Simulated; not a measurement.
# Equation of state of antimony, dhcp

Level of theory: DFT, PBE, plane waves (420 eV) with PAW, scalar-relativistic.

The cell is scaled uniformly from the relaxed one, with fractional coordinates and shape fixed. Energies are extrapolated to zero smearing, pressures are those at the given smearing. Magnetic state: spin not included.

```csv
V (Å³/atom),E − E₀ (meV/atom),P (GPa)
24.146,92.3,10.25
25.244,37.4,6.03
26.342,8.4,2.69
27.439,0.0,0.03
28.537,7.9,-2.09
29.634,28.8,-3.79
30.732,60.0,-5.14
```

(1) Fit a third-order Birch-Murnaghan equation.

Results:

(1) V₀ = 27.42 Å³/atom, B₀ = 60 GPa, B₀′ = 4.7.

Timing: 7 timed runs behind this (PBE equation of state; inputs of 4 atoms) took 14 to 20 s of wall time each (median 19 s), on one thread (processor not recorded). The program was a development build.
